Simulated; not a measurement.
**SnTe: the band gap up the ladder of functionals**

One table from this session's results is given with a row withheld; the runs are named, their logs left out.

Code: an electronic-structure code. PAW datasets, plane waves. These are computed values for a spin-unpolarised cell that may be hypothetical; none is a measurement.

## The structure to begin with

The cell was relaxed beforehand with r2SCAN.

In-plane lattice: a = 4.155 Å, b = 4.155 Å, γ = 120.0°; thickness between the outer nuclei 1.67 Å. Sn has 3 Te at 2.92 Å; Te has 3 Sn at 2.92 Å.

Coordinates:

```
Sn Te
1.0
     4.15507    0.00000    0.00000
    -2.07754    3.59840    0.00000
     0.00000    0.00000   27.15935
Sn Te
1 1
Direct
  0.33333 0.66667 0.27124
  0.66667 0.33333 0.33260
```
The sheet repeats along a and b alone.

Set-up of the first run:

input.yaml reads:

```yaml
crystal:
  lattice:
    - [4.1550730442, 0.0, 0.0]
    - [-2.0775365221, 3.5983988108, 0.0]
    - [0.0, 0.0, 27.159348694]
  atoms:
    - { symbol: Sn, position: [0.3333333333, 0.6666666667, 0.2712399787] }
    - { symbol: Te, position: [0.6666666667, 0.3333333333, 0.3326036622] }
  periodic: [true, true, false]
kpoints:
  mp_grid: { grid: [12, 12, 1] }
  band_path:
    path:
      - [0, 0, 0]
      - [0.5, 0, 0]
      - [0.3333333333333, 0.3333333333333, 0]
      - [0, 0, 0]
    npoints: 10
hamiltonian:
  xc: pbe
scf:
  occupations: { method: fermi_dirac, width: 0.02 }
  n_extra_bands: 4
output:
  forces: true
  stress: true
  eigenvalues: true
```

The run is started by

```
> dft run input.yaml --threads 2 --pin off --max-ram 20275MiB --backend cpu --events-out ev --progress --plain --runs-dir out
```

Steps of the session up to this table: PBE band path; r2SCAN at the same geometry; Single point with HSE06; PBE+SOC; Single point with PBE0; Single point with LDA; HSE06+SOC; Single point with LC-ωPBE; Single point with r2SCAN0.

One table of the session follows, with a row left open; its other results are not shown here.

```
    level  gap (eV)
      PBE      1.93
   r2SCAN      2.26
    HSE06      2.53
  PBE+SOC      1.62
     PBE0      3.17
      LDA         ?
HSE06+SOC      2.19
  LC-ωPBE      6.64
  r2SCAN0      3.37
```

Q: Estimate the row for LDA from the others.

As computed: gap (eV): 1.84. In the column «gap (eV)» it lies between PBE+SOC (1.62) and PBE (1.93).

Meshes: PBE 12×12×1, r2SCAN 12×12×1, HSE06 6×6×1, PBE+SOC 12×12×1, PBE0 6×6×1, LDA 12×12×1, HSE06+SOC 6×6×1, LC-ωPBE 6×6×1, r2SCAN0 6×6×1.

In words: PBE+SOC gives the least gap, 1.62 eV, and LC-ωPBE the largest, 6.64 eV. PBE reaches 76 % of the HSE06 value, and r2SCAN 89 %. PBE0 lies 0.64 eV above HSE06, which differs from it by screening the long-range exchange.

Limits of these values: Warnings in the runs' records: stress exchange threshold loose, stress scf threshold loose, xc potential rough in thin density.

Cost: 9 timed runs behind this (inputs of 2 atoms) took 6.7 to 52 s of wall time each (median 41 s), on 2 threads of AMD EPYC 7R13 (Zen 3), plus one NVIDIA H100 GPU for 6 of the runs. Of these: LDA single point, 6.7 s on 2 threads; PBE band structure, 10 s on 2 threads; r2SCAN single point, 17 s on 2 threads; LC-wPBE single point, 44 s on one NVIDIA H100 GPU, with 2 threads; HSE06 single point, 50 s on one NVIDIA H100 GPU, with 2 threads; PBE0 single point, 50 s on one NVIDIA H100 GPU, with 2 threads. The times give a sense of scale, and aren't a controlled comparison. The hosts were shared, so the times are rough. The program was a development build.
